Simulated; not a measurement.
Equation of state of ruthenium, omega (AlB2-type)

Computed with DFT, r2SCAN, plane waves (500 eV) with PAW, scalar-relativistic. (PAW data from PBE, frozen cores regenerated.)

The cell is scaled uniformly from the relaxed one, with fractional coordinates and shape fixed. Energies are extrapolated to zero smearing, pressures are those at the given smearing. Magnetic state: spin not included.

| V (Å³/atom) | E − E₀ (meV/atom) | P (GPa) |
| --- | --- | --- |
| 12.170 | 249.3 | 55.02 |
| 12.724 | 101.0 | 32.34 |
| 13.277 | 22.6 | 14.32 |
| 13.830 | 0.0 | 0.02 |
| 14.383 | 21.4 | -11.32 |
| 14.936 | 77.7 | -20.26 |
| 15.490 | 161.6 | -27.29 |

(1) Fit a third-order Birch-Murnaghan equation.

Answers

(1) V₀ = 13.82 Å³/atom, B₀ = 319 GPa, B₀′ = 4.8.

Run times: 7 timed runs behind this (r2SCAN equation of state) took 17 to 30 s of wall time each (median 19 s), on one thread of Intel Xeon Platinum 8259CL (Skylake/Cascade Lake). Shared hosts; development build.
